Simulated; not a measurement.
Theory: DFT PBE, scalar-relativistic, plane waves, PAW. Settings: cutoff 420 eV, Γ-centred meshes spaced at most about 0.3 Å⁻¹, and about 0.25 Å⁻¹ or finer for metals (2π included), Gaussian smearing. No spin polarisation.

Temperature and zero-point effects are left out.

**Question.** Order these relaxed structures of Sr₃Bi by energy, lowest first, with the energy over the lowest of them.
A.

```
CELL_PARAMETERS angstrom
7.78209 0.00000 0.00000
-3.89105 6.73949 0.00000
0.00000 0.00000 6.26305
ATOMIC_POSITIONS crystal
Sr 0.34278 0.17139 0.75000
Sr 0.82861 0.17139 0.75000
Sr 0.82861 0.65722 0.75000
Sr 0.65722 0.82861 0.25000
Sr 0.17139 0.82861 0.25000
Sr 0.17139 0.34278 0.25000
Bi 0.66667 0.33333 0.25000
Bi 0.33333 0.66667 0.75000
```

B.

```
CELL_PARAMETERS angstrom
7.50483 0.00000 0.00000
-3.75242 6.49938 0.00000
0.00000 0.00000 4.56624
ATOMIC_POSITIONS crystal
Sr 0.67164 0.00000 0.50000
Sr 0.00000 0.67164 0.50000
Sr 0.32836 0.32836 0.50000
Bi 0.00000 0.00000 0.00000
```

C.

```
CELL_PARAMETERS angstrom
0.00000 4.39494 4.39494
4.39494 0.00000 4.39494
4.39494 4.39494 0.00000
ATOMIC_POSITIONS crystal
Sr 0.25000 0.25000 0.25000
Sr 0.75000 0.75000 0.75000
Sr 0.50000 0.50000 0.50000
Bi 0.00000 0.00000 0.00000
```

**Answer.** A (0 meV/atom), B (123 meV/atom), C (155 meV/atom). Forms: A Ni3Sn (D0_19) type, P6_3/mmc; B P-62m; C BiF3 (D0_3) type, Fm-3m. Counting all near atoms (those within 1.25 times the shortest distance at each site; a plus sign parts nearer from farther groups): A has Sr 12, Bi 12; B has Sr 2, Bi 6; C has Sr 8+6, Bi 8+6. Origin: A, reached from a Materials Project cell; B and C, invented. The lowest form computed isn't among them: it has the Cu3Au (L1_2) type, space group Pm-3m (No. 221), 40.6 Å³/atom and lies 16 meV/atom below the best shown.

These runs have no spin–orbit coupling, which can matter for Bi. Cells relaxed within their symmetry can be saddle points. Some candidate types were left out of the draw beforehand, so a known form may be missing.
